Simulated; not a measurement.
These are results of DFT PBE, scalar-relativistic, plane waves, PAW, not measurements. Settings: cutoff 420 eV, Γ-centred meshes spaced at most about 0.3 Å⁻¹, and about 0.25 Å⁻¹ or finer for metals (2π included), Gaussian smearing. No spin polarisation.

All energies are static (0 K, no zero-point motion).

Problem. Which of these relaxed structures of RuW₂ is the lowest in energy?
A.

```
CELL_PARAMETERS angstrom
2.77826 0.00000 0.00000
-1.38913 2.40604 0.00000
0.00000 0.00000 6.96369
ATOMIC_POSITIONS crystal
Ru 0.00000 0.00000 0.00000
W 0.66667 0.33333 0.32202
W 0.33333 0.66667 0.67798
```

B.

```
CELL_PARAMETERS angstrom
3.18769 0.00000 0.00000
0.00000 3.18769 0.00000
0.00000 0.00000 9.24503
ATOMIC_POSITIONS crystal
Ru 0.00000 0.50000 0.89982
Ru 0.50000 0.00000 0.10018
W 0.00000 0.50000 0.58274
W 0.50000 0.00000 0.41726
W 0.50000 0.00000 0.76438
W 0.00000 0.50000 0.23563
```

Solution. B. The other, A, lies 95 meV/atom higher. Forms: B P4/nmm; A P-3m1. Counting all near atoms (those within 1.25 times the shortest distance at each site; a plus sign parts nearer from farther groups; a slash parts the counts of unlike sites): B has Ru 4+10, W 14/8+6; A has Ru 12, W 12. Both come from invented guesses. Even the lowest of the cells shown lies +0.12 eV/atom against the elements.

Spin–orbit coupling, which can matter for W, is left out. Cells relaxed within their symmetry can be saddle points. Some structure types and database cells were kept out of the candidates from the start, so a known form may be missing.
